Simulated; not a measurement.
Theory: DFT PBE, scalar-relativistic, plane waves, PAW. Settings: cutoff 420 eV, Γ-centred meshes spaced at most about 0.3 Å⁻¹, and about 0.25 Å⁻¹ or finer for metals (2π included), Gaussian smearing. No spin polarisation in the final relaxations.

These are static total energies at zero pressure.

Two forms of BeS2 were relaxed alike.

A.

```yaml
crystal:
  lattice:
    - [1.71393, 0.98954, 5.05273]
    - [-1.71393, 0.98954, 5.05273]
    - [0.00000, -1.97907, 5.05273]
  atoms:
    - { symbol: Be, position: [0.33252, 0.33252, 0.33252] }
    - { symbol: S, position: [0.59231, 0.59231, 0.59231] }
    - { symbol: S, position: [0.73951, 0.73951, 0.73951] }
```

B.

```yaml
crystal:
  lattice:
    - [-2.65300, 2.65300, 3.00167]
    - [2.65300, -2.65300, 3.00167]
    - [2.65300, 2.65300, -3.00167]
  atoms:
    - { symbol: Be, position: [0.25000, 0.25000, 0.00000] }
    - { symbol: Be, position: [0.75000, 0.75000, 0.00000] }
    - { symbol: S, position: [0.63913, 0.13913, 0.77826] }
    - { symbol: S, position: [0.13913, 0.36087, 0.50000] }
    - { symbol: S, position: [0.36087, 0.86087, 0.22174] }
    - { symbol: S, position: [0.86087, 0.63913, 0.50000] }
```

Question: Which is lower in energy, and by how much?

Answer: A is lower, by 213 meV/atom. A has the 3R molybdenite type, space group R3m (No. 160), 17.1 Å³/atom and no gap on its mesh; B has space group I4/mcm (No. 140), 14.1 Å³/atom and no gap. Counting S atoms around Be (those within 1.25 times the shortest such distance or 1.15 times the sum of covalent radii, 1.27 where that leaves under three; the shortest distance is added where it exceeds 1.18 times the sum of covalent radii), A has Be 6 and B has Be 8 from 2.5 Å. A and B both hold S–S pairs. In A, Be has 6 S at 2.27 Å; S on its first site is surrounded by 1 S at 2.23 Å and 3 Be at 2.27 Å; around S on its second site lie 1 S at 2.23 Å and 3 Be at 2.27 Å. In B, Be is surrounded by 8 S at 2.54 Å and 2 Be at 3.00 Å; S has 1 S at 2.09 Å and 4 Be at 2.54 Å. Both come from invented guesses.

No dispersion correction is applied, so the spacing and binding between layers, chains or molecules are poorly described (R3m), and this can change margins and order among such cells. Cells relaxed within their symmetry can be saddle points.

Of two of the runs behind this (PBE cell relaxation; inputs of 3 to 6 atoms), the shorter took 41 s of wall time and the longer 3.2 min, on one thread of Intel Xeon Platinum 8259CL (Skylake/Cascade Lake). Launch command: `dft run input.yaml --threads 1 --pin off --max-ram 2560MiB --backend cpu --events-out ev --progress --plain --runs-dir out`. The hosts were shared, so the times are rough. The program was a development build.
